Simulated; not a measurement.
SrYSi4N7: Quadrupolar parameters

The cell is a COD entry whose atoms were relaxed with PBE, the cell held.

Space group P6_3mc (No. 186); a = 5.9970, c = 9.6590 Å, γ = 120.00°.

```
site  Wyckoff  site symmetry       x       y       z
  Sr       2b            3m.  0.3333  0.6667  0.3650
   Y       2b            3m.  0.3333  0.6667  0.7371
 Si5       6c            .m.  0.1735  0.3471  0.0469
Si11       2a            3m.  0.0000  0.0000  0.3124
 N13       6c            .m.  0.0226  0.5113  0.0999
 N19       2a            3m.  0.0000  0.0000  0.1216
 N21       6c            .m.  0.8466  0.6931  0.3720
```

One atom of each set is listed.

Method: Kohn–Sham DFT, r2SCAN, plane waves and PAW, scalar-relativistic, 500 eV cutoff, Γ-centred 6×6×3 k-points, Fermi–Dirac smearing 0.02 eV.

V_zz is the principal component of the electric field gradient with the largest magnitude, η = (V_xx − V_yy)/V_zz and C_Q = eQV_zz/h.

⁸⁷Sr: I = 9/2, Q = 305.0 mb; N-14: I = 1, Q = 20.44 mb. Nuclear quadrupole moments: year-2017 set (Pyykkö).

(1) Give the quadrupolar parameters of the distinct sites.

## Answers

(1) 

```tsv
site	atoms	first shell	V_zz (10²¹ V/m²)	η	C_Q (MHz)
Sr	2	12 N at 2.93–3.03 Å	-0.39	0.00	-2.85
Y	2	6 N at 2.27–2.28 Å	-0.34	0.00	–
Si5	6	4 N at 1.70–1.94 Å	5.50	0.30	–
Si11	2	4 N at 1.69–1.84 Å	3.76	0.00	–
N13	6	2 Si at 1.72 Å, 1 Y at 2.27 Å; also 2 Sr at 2.93–3.03 Å	3.37	0.21	1.66
N19	2	4 Si at 1.84–1.94 Å	-0.94	0.00	-0.467
N21	6	2 Si at 1.69–1.70 Å, 1 Y at 2.28 Å; also 2 Sr at 3.00 Å	2.56	0.22	1.26
```

An axis of threefold or higher order runs through Sr, Y, Si11 and N19, so V_zz lies along it and η is zero.

Y, Si have no stable isotope with a ground-state quadrupole moment in the table, so no C_Q is given.

At this cell the principal stresses reach 6 GPa in size with r2SCAN, which can matter for small gradients. The largest force is 0.3 eV/Å, so the atoms aren't at the calculated equilibrium and relaxing them would move these values. Without spin–orbit coupling (the program notes it for Sr and Y) the gradients can shift by some per cent, and by up to a factor of two, as the program warns.

The run behind this (26 atoms in its input) took 65 s (wall time) on one thread of Intel Xeon 6975P-C (Granite Rapids). The command was `dft run input.yaml --threads 1 --pin off --max-ram 2560MiB --backend cpu --events-out ev --progress --plain --runs-dir out`. The host was shared with other jobs. The program was a development build.
